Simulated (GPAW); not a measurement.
Runs of GPAW 26.7.0 on Au. The structure is cubic, space group Pm-3m (No. 221). The conventional cell has a = 2.748 Å, b = 2.748 Å, c = 2.748 Å, α = 90.00°, β = 90.00°, γ = 90.00°. Around Au (site symmetry m-3m) lie 6 Au at 2.75 Å. The cell was built by a generator and needn't be a form met in nature.

```csv
level,gap on the mesh (eV),pressure (GPa),relaxed volume (Å³/atom)
PBEsol+D3(BJ),none,0.0,19.27
PBEsol+D3,none,-0.1,(a)
PBEsol+D4,none,0.0,(b)
PBEsol,none,0.1,19.94
PBEsol+D3(BJ)+ATM,none,0.0,19.41
```

Alike in all rows: task relaxation of cell and atoms; potentials or basis PAW data sets generated in the run's folder for this functional, pw; no spin polarisation; cell relaxed; k mesh 10 × 10 × 10; cutoff (eV) 600; smearing fermi-dirac 0.05 eV.

Task: Fill in the values left out.

Result: (a) 19.16; (b) 19.54.

Caveats: with this Au data set, volumes or pressures lay over 1.5 % or 2 GPa off other programs in two to four cells of ten; the real-space grid changes only in steps as the cell moves; pairwise dispersion overbinds metals, which lowers pressure and volume (some runs).

A k mesh can miss the band edges, and the runs leave out spin-orbit coupling on Au.

A gap of «none» marks a metal or a gap under the smearing width.

Cost: 5 timed runs behind this took 24 to 32 s of wall time each (median 30 s), on one thread of Arm Neoverse V1. For example: PBEsol cell relaxation, 24 s; PBEsol+D3(BJ) cell relaxation, 30 s; PBEsol+D3 cell relaxation, 30 s; PBEsol+D4 cell relaxation, 32 s. This isn't a like-for-like benchmark. The hosts were shared with other jobs, which can slow a run.
